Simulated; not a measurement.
Computed with DFT PBE, scalar-relativistic, plane waves, PAW. Settings: cutoff 420 eV, Γ-centred meshes spaced at most about 0.3 Å⁻¹, and about 0.25 Å⁻¹ or finer for metals (2π included), Gaussian smearing. Collinear spin in cells that started with moments and kept them past the coarse steps, no spin elsewhere.

These are static total energies at zero pressure. All come from trial cells, and lower structures may exist.

Question: Which of these relaxed structures of AlV2N3 is the lowest in energy?
A. Space group P-6m2 (No. 187), hexagonal, a = 2.775 Å, c = 7.839 Å. Al has 6 N at 2.05 Å and 2 V at 2.61 Å; V is surrounded by 6 N at 2.07–2.08 Å, 1 Al at 2.61 Å and 7 V at 2.62–2.77 Å; N on a site of symmetry 3m has 3 Al at 2.05 Å and 3 V at 2.08 Å; N on a site of symmetry -6m2 has 6 V at 2.07 Å.
B. Space group P-3m1 (No. 164), trigonal, a = 2.926 Å, c = 7.055 Å. Al has 6 N at 2.04 Å, 6 Al at 2.93 Å and 6 V at 3.00 Å; V is surrounded by 3 N at 1.99 Å, 3 N at 2.16 Å, 3 V at 2.69 Å, 6 V at 2.93 Å and 3 Al at 3.00 Å; N on a site of symmetry 3m has 3 Al at 2.04 Å and 3 V at 2.16 Å; N on a site of symmetry -3m has 6 V at 1.99 Å.
C. Space group R32 (No. 155), trigonal, a = 4.819 Å, c = 7.888 Å. Around Al lie 6 N at 2.08 Å and 8 V at 2.67–2.78 Å; around V lie 6 N at 2.05–2.10 Å, 1 V at 2.55 Å, 4 Al at 2.67–2.78 Å and 3 V at 2.78 Å; N is surrounded by 4 V at 2.05–2.10 Å and 2 Al at 2.08 Å.

Answer: B. It has Al and V ordered on rock salt sites, space group P-3m1 (No. 164); the next, A, with Al and V ordered on tungsten carbide sites, space group P-6m2 (No. 187), lies 82 meV/atom higher. Largest moments: B no spin, A no spin, C 0.1 μB. Counting N atoms around Al and V (those within 1.25 times the shortest such distance or 1.15 times the sum of covalent radii), the lowest and the next both have Al 6, V 6.

The magnetic state reached may not be the lowest. Trial moments died out on the coarse mesh in P-3m1 and P-6m2; another magnetic start might hold. Cells relaxed within their symmetry can be saddle points. Some types were kept out of the candidates beforehand, so the set may lack a known form.

Wall-clock times with 6 atoms in the input, where recorded: PBE single point (2 runs), 23 to 28 s each; PBE cell relaxation (3 runs), 74 s to 14 min each. They ran on one thread of Intel Xeon at 2.5 GHz (Skylake/Cascade Lake). Launch command: `dft run input.yaml --threads 1 --pin off --max-ram 2560MiB --backend cpu --events-out ev --progress --plain --runs-dir out`. The times give a sense of scale, and aren't a controlled comparison. The hosts were shared with other jobs. The program was a development build.
